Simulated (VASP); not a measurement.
# In2GaAs3 (I-4m2) in VASP: relaxation of cell and atoms with PBE

Aim: the relaxation of cell and atoms of In2GaAs3 with PBE.

Everything below comes from runs of VASP 6.6.1. Logs are shortened: lines on timing, memory, paths and dates and some standing lists are left out, and cuts for length are marked.

## (1) The crystal as given

The structure is tetragonal, space group I-4m2 (No. 119). The conventional cell has a = 4.190 Å, b = 4.190 Å, c = 17.790 Å, α = 90.00°, β = 90.00°, γ = 90.00°. Around In (site symmetry 2mm) lie 4 As at 2.57 Å. Ga (site symmetry -4m2) is surrounded by 4 As at 2.57 Å. Around As (site symmetry 2mm) lie 2 Ga at 2.57 Å and 2 In at 2.57 Å. As (site symmetry -4m2) is surrounded by 4 In at 2.57 Å.

The cell was built by a generator and needn't be a form met in nature.

## (2) Relaxation of cell and atoms, PBE

Input file INCAR:

```
SYSTEM = In2GaAs3
PREC = Normal
ENCUT = 520
EDIFF = 1E-4
ISMEAR = 0
SIGMA = 0.15
LREAL = .FALSE.
LASPH = .TRUE.
NELM = 60
ALGO = Fast
ISIF = 3
LWAVE = .FALSE.
LCHARG = .FALSE.
GGA = PE
IBRION = 2
NSW = 24
EDIFFG = -0.08
```

Input file KPOINTS:

```
Automatic mesh
0
G
  5 5 5
  0 0 0
```

Input file POSCAR:

```
In2GaAs3
1.0
   -2.0950000000      2.0950000000      8.8950000000
    2.0950000000     -2.0950000000      8.8950000000
    2.0950000000      2.0950000000     -8.8950000000
In Ga As
2 1 3
Direct
    0.6667000000      0.6667000000      0.0000000000
    0.3333000000      0.3333000000      0.0000000000
    0.0000000000      0.0000000000      0.0000000000
    0.4167000000      0.9167000000      0.5000000000
    0.0833000000      0.5833000000      0.5000000000
    0.7500000000      0.2500000000      0.5000000000
```

Potentials or basis: VASP PAW PBE potentials, release 64 (In_d, Ga_d, As).

Launch:

```console
cat potpaw_PBE.64/In_d/POTCAR potpaw_PBE.64/Ga_d/POTCAR potpaw_PBE.64/As/POTCAR > POTCAR
mpirun -np 1 vasp_std > vasp.out
```

OUTCAR:

```text
SYSTEM = In2GaAs3
   PREC = Normal
   ENCUT = 520
   EDIFF = 1E-4
   ISMEAR = 0
   LREAL = .FALSE.
   LASPH = .TRUE.
   NELM = 60
   ISIF = 3
   GGA = PE
   IBRION = 2
   NSW = 24
   EDIFFG = -0.08

 ion  position               nearest neighbor table
   1  0.667  0.667  0.000-   6 2.57   6 2.57   5 2.57   5 2.57
   2  0.333  0.333  0.000-   6 2.57   6 2.57   4 2.57   4 2.57
   3  0.000  0.000  0.000-   5 2.57   4 2.57   5 2.57   4 2.57
   4  0.417  0.917  0.500-   3 2.57   3 2.57   2 2.57   2 2.57
   5  0.083  0.583  0.500-   3 2.57   3 2.57   1 2.57   1 2.57
   6  0.750  0.250  0.500-   2 2.57   1 2.57   2 2.57   1 2.57

  LATTYP: Found a body centered tetragonal cell.
 ALAT       =     4.1900000000
 C/A-ratio  =     4.2458233890

  Lattice vectors:

 A1 = (  -2.0950000000,   2.0950000000,   8.8950000000)
 A2 = (   2.0950000000,  -2.0950000000,   8.8950000000)
 A3 = (   2.0950000000,   2.0950000000,  -8.8950000000)

Analysis of symmetry for initial positions (statically):
=====================================================================
 Subroutine PRICEL returns:
 Original cell was already a primitive cell.

 Routine SETGRP: Setting up the symmetry group for a
 body centered tetragonal supercell.

 Subroutine GETGRP returns: Found  8 space group operations
 (whereof  8 operations were pure point group operations)
 out of a pool of 16 trial point group operations.

The static configuration has the point symmetry D_2d.

Analysis of symmetry for dynamics (positions and initial velocities):
=====================================================================
 Subroutine PRICEL returns:
 Original cell was already a primitive cell.

 Routine SETGRP: Setting up the symmetry group for a
 body centered tetragonal supercell.

 Subroutine GETGRP returns: Found  8 space group operations
 (whereof  8 operations were pure point group operations)
 out of a pool of 16 trial point group operations.

The dynamic configuration has the point symmetry D_2d.

 Subroutine INISYM returns: Found  8 space group operations
 (whereof  8 operations are pure point group operations),
 and found     1 'primitive' translations

----------------------------------------------------------------------------------------

                                     Primitive cell

  volume of cell :     156.1615

  direct lattice vectors                    reciprocal lattice vectors
    -2.095000000  2.095000000  8.895000000     0.000000000  0.238663484  0.056211355
     2.095000000 -2.095000000  8.895000000     0.238663484  0.000000000  0.056211355
     2.095000000  2.095000000 -8.895000000     0.238663484  0.238663484  0.000000000

  length of vectors
     9.375450656  9.375450656  9.375450656     0.245193750  0.245193750  0.337521137

  position of ions in fractional coordinates (direct lattice)
     0.666700000  0.666700000  0.000000000
     0.333300000  0.333300000  0.000000000
     0.000000000  0.000000000  0.000000000
     0.416700000  0.916700000  0.500000000
     0.083300000  0.583300000  0.500000000
     0.750000000  0.250000000  0.500000000

  ion indices of the primitive-cell ions
   primitive index   ion index
                 1           1
                 2           2
                 3           3
                 4           4
                 5           5
                 6           6

----------------------------------------------------------------------------------------

 KPOINTS: Automatic mesh

Automatic generation of k-mesh.
 Grid dimensions read from file:
 generate k-points for:    5    5    5

 Generating k-lattice:

  Cartesian coordinates                     Fractional coordinates (reciprocal lattice)
     0.000000000  0.047732697  0.011242271     0.200000000  0.000000000 -0.000000000
     0.047732697  0.000000000  0.011242271     0.000000000  0.200000000 -0.000000000
     0.047732697  0.047732697  0.000000000     0.000000000  0.000000000  0.200000000

  Length of vectors
     0.049038750  0.049038750  0.067504227

  Shift w.r.t. Gamma in fractional coordinates (k-lattice)
     0.000000000  0.000000000  0.000000000

 Subroutine IBZKPT returns following result:
 ===========================================

 Found     18 irreducible k-points:

 Following reciprocal coordinates:
            Coordinates               Weight
  0.000000  0.000000  0.000000      1.000000
  0.200000 -0.000000  0.000000      8.000000
  0.400000 -0.000000  0.000000      8.000000
  0.200000  0.200000  0.000000      8.000000
  0.400000  0.200000  0.000000     16.000000
 -0.400000  0.200000 -0.000000     16.000000
[... 10 lines left out ...]
 -0.400000  0.400000  0.400000      4.000000
 -0.400000 -0.400000  0.400000      2.000000
   k-points           NKPTS =     18   k-points in BZ     NKDIM =     18   number of bands    NBANDS=     32
   number of dos      NEDOS =    301   number of ions     NIONS =      6
   total plane-waves  NPLWV = 157464
   dimension x,y,z NGX =    54 NGY =   54 NGZ =   54
   dimension x,y,z NGXF=   108 NGYF=  108 NGZF=  108
   ions per type =               2   1   3
   NGX,Y,Z   is equivalent  to a cutoff of   9.58,  9.58,  9.58 a.u.
   NGXF,Y,Z  is equivalent  to a cutoff of  19.15, 19.15, 19.15 a.u.
 SYSTEM =  In2GaAs3
   PREC   = normal    normal or accurate (medium, high low for compatibility)
   ISTART =      0    job   : 0-new  1-cont  2-samecut
   ICHARG =      2    charge: 1-file 2-atom 10-const
   ISPIN  =      1    spin polarized calculation?
   LNONCOLLINEAR =      F non collinear calculations
   LSORBIT =      F    spin-orbit coupling
   LASPH  =      T    aspherical Exc in radial PAW
   ENCUT  =  520.0 eV  38.22 Ry    6.18 a.u.  17.43 17.43 17.43*2*pi/ulx,y,z
   NELM   =     60;   NELMIN=  2; NELMDL= -5     # of ELM steps
   EDIFF  = 0.1E-03   stopping-criterion for ELM
   LREAL  =      F    real-space projection
   EDIFFG = -.8E-01   stopping-criterion for IOM
   NSW    =     24    number of steps for IOM
   IBRION =      2    ionic relax: 0-MD 1-quasi-New 2-CG
   NFREE  =      1    steps in history (QN), initial steepest desc. (CG)
   ISIF   =      3    stress and relaxation
   ISYM   =      2    0-nonsym 1-usesym 2-fastsym
   POTIM  = 0.5000    time-step for ionic-motion
   TEBEG  =    0.0;   TEEND  =   0.0 temperature during run
   PSTRESS=    0.0 pullay stress
   NELECT =      54.0000    total number of electrons
   NUPDOWN=      -1.0000    fix difference up-down
   EMIN   =  10.00;   EMAX   =-10.00  energy-range for DOS
   EFERMI =   0.00;   METHOD = LEGACY
   ISMEAR =     0;   SIGMA  =   0.15  broadening in eV -4-tet -1-fermi 0-gaus
   EFERMI_NEDOS =   21; number of points for ismear=-14 and -15
   IALGO  =     68    algorithm
   IMIX   =      4    mixing-type and parameters
     AMIX     =   0.40;   BMIX     =  1.00
     AMIX_MAG =   1.60;   BMIX_MAG =  1.00
  volume/ion in A,a.u.               =      26.03       175.64
  Fermi-wavevector in a.u.,A,eV,Ry     =   1.149074  2.171435 17.964746  1.320372
  Thomas-Fermi vector in A             =   2.285746
   LORBIT       =      0    0 simple, 1 ext, 2 COOP (PROOUT), +10 PAW based schemes
   GGA     = PE    functional components
   LHFCALC =     F    Hartree Fock is set to
   AEXX    =    0.0000 exact exchange contribution
   IVDW    =     0    specifies the selected vdW correction
   LEPSILON=     F    determine dielectric tensor
   LRPA    =     F    only Hartree local field effects (RPA)
 conjugate gradient relaxation of ions
 non-spin polarized calculation
 RMM-DIIS sequential band-by-band and
 Gauss-broadening in eV      SIGMA  =   0.15
  energy-cutoff  :      520.00
  volume of cell :      156.16
 maximum number of plane-waves:      4234
   NGX = 35   NGY = 35   NGZ = 35

--------------------------------------- Ionic step        1  -------------------------------------------

 number of electron      54.0000018 magnetization

 Free energy of the ion-electron system (eV)
  ---------------------------------------------------
  ext. energy  EPLUGINS =         0.00000000
  ---------------------------------------------------
  free energy    TOTEN  =       -23.25720726 eV

  energy without entropy =      -23.25479665  energy(sigma->0) =      -23.25600196

------------------------ aborting loop because EDIFF is reached ----------------------------------------

  FORCE on cell =-STRESS in cart. coord.  units (eV):
  Direction    XX          YY          ZZ          XY          YZ          ZX
  --------------------------------------------------------------------------------------
  -------------------------------------------------------------------------------------
  Total        4.3477184      4.3477184      3.8910904      0.0000000      0.0000000      0.0000000
  in kB       44.6064837     44.6064837     39.9215967      0.0000000      0.0000000      0.0000000
  external PRESSURE =      43.0448547 kB  Pullay stress =       0.0000000 kB
[... 101 lines left out ...]
  FREE ENERGIE OF THE ION-ELECTRON SYSTEM (eV)
  ---------------------------------------------------
  free  energy   TOTEN  =       -23.4809631572 eV

  energy  without entropy=      -23.4784824975  energy(sigma->0) =      -23.47972283

[... ionic steps 4 to 9 ...]

--------------------------------------- Ionic step       10  -------------------------------------------

 number of electron      54.0000037 magnetization

------------------------ aborting loop because EDIFF is reached ----------------------------------------

  FORCE on cell =-STRESS in cart. coord.  units (eV):
  Direction    XX          YY          ZZ          XY          YZ          ZX
  --------------------------------------------------------------------------------------
  -------------------------------------------------------------------------------------
  Total        0.0147449      0.0147449      0.1875047      0.0000000      0.0000000      0.0000000
  in kB        0.1430324      0.1430324      1.8188850      0.0000000      0.0000000      0.0000000
  external PRESSURE =       0.7016499 kB  Pullay stress =       0.0000000 kB
[... 65 lines left out ...]
  energy  without entropy=      -23.5592862570  energy(sigma->0) =      -23.56053971

--------------------------------------- Ionic step       12  -------------------------------------------

 number of electron      54.0000021 magnetization

 Free energy of the ion-electron system (eV)
  ---------------------------------------------------
  ext. energy  EPLUGINS =         0.00000000
  ---------------------------------------------------
  free energy    TOTEN  =       -23.56180543 eV

  energy without entropy =      -23.55929821  energy(sigma->0) =      -23.56055182

 E-fermi :   3.8501     XC(G=0):  -8.9820

 val. band max:        3.8004836301   @ k =   0.0000   0.0000   0.0000
 cond. band min:       4.5132928853   @ k =  -0.2000  -0.2000   0.2000
 fundamental gap:      0.7128092552
 Fermi energy:         3.8501194909

 k-point     1 :       0.0000    0.0000    0.0000
  band No.  band energies     occupation
      1     -11.0009      2.00000
      2     -10.9581      2.00000
      3     -10.9581      2.00000
      4     -10.9348      2.00000
      5     -10.8934      2.00000
      6     -10.6281      2.00000
[... 652 lines left out ...]
  FREE ENERGIE OF THE ION-ELECTRON SYSTEM (eV)
  ---------------------------------------------------
  free  energy   TOTEN  =       -23.5618054332 eV

  energy  without entropy=      -23.5592982050  energy(sigma->0) =      -23.56055182

 reached required accuracy - stopping structural energy minimisation
```

Run time: 27 min. Hardware: 1 thread of AMD EPYC 7R43 (Zen 3), shared host; peak memory 0.48 GiB.

Results:

```yaml
Free_energy: -23.5618 eV
Relaxed_volume: 27.55 Å³/atom
Relaxed_cell: a = 9.523 Å, b = 9.523 Å, c = 9.523 Å, α = 154.04°, β = 154.04°, γ = 37.05°
Space_group_after_relaxing_to_0.05_Å: I-4m2 (No. 119)
Energy_gained_by_relaxing: 50.8 meV/atom
Ionic_steps: 12
Pressure_after_relaxing: 0.2 GPa
Largest_force_after_relaxing: 0.041 eV/Å
Band_gap_on_the_k_mesh: none (metal or under the smearing width)
```

Forces in eV/Å, atoms in the order of the input:
```
In   0.000  0.000 -0.041
In   0.000  0.000  0.041
Ga   0.000  0.000  0.000
As   0.000  0.000 -0.020
As   0.000  0.000  0.020
As   0.000  0.000  0.000
```

The path:
```csv
step,energy change (eV),largest force (eV/Å),pressure (GPa),volume (Å³)
1,0.0000,1.2807,4.30,156.16
2,-0.2124,0.4282,-1.59,172.50
3,-0.2238,0.5690,-0.76,169.22
4,-0.2664,0.3488,-0.19,167.86
5,-0.2907,0.2194,0.14,166.59
6,-0.2906,0.2987,0.17,164.08
7,-0.2990,0.2918,0.08,165.39
8,-0.2986,0.2196,0.29,165.08
9,-0.2989,0.2757,0.08,165.26
10,-0.2988,0.2293,0.07,165.16
11,-0.3046,0.0242,0.55,165.28
12,-0.3046,0.0408,0.18,165.28
```

Final structure:
```
CELL_PARAMETERS angstrom
-2.13919 2.13919 9.02932
2.13919 -2.13919 9.02932
2.13919 2.13919 -9.02932
ATOMIC_POSITIONS crystal
In 0.66312 0.66312 0.00000
In 0.33688 0.33688 0.00000
Ga 0.00000 0.00000 0.00000
As 0.42484 0.92484 0.50000
As 0.07516 0.57516 0.50000
As 0.75000 0.25000 0.50000
```

Caveat: the k mesh is coarse (spacing up to 0.42 Å⁻¹), so the values aren't converged; the relaxation stopped at a loose force limit of 0.08 eV/Å, so its end isn't a converged minimum.
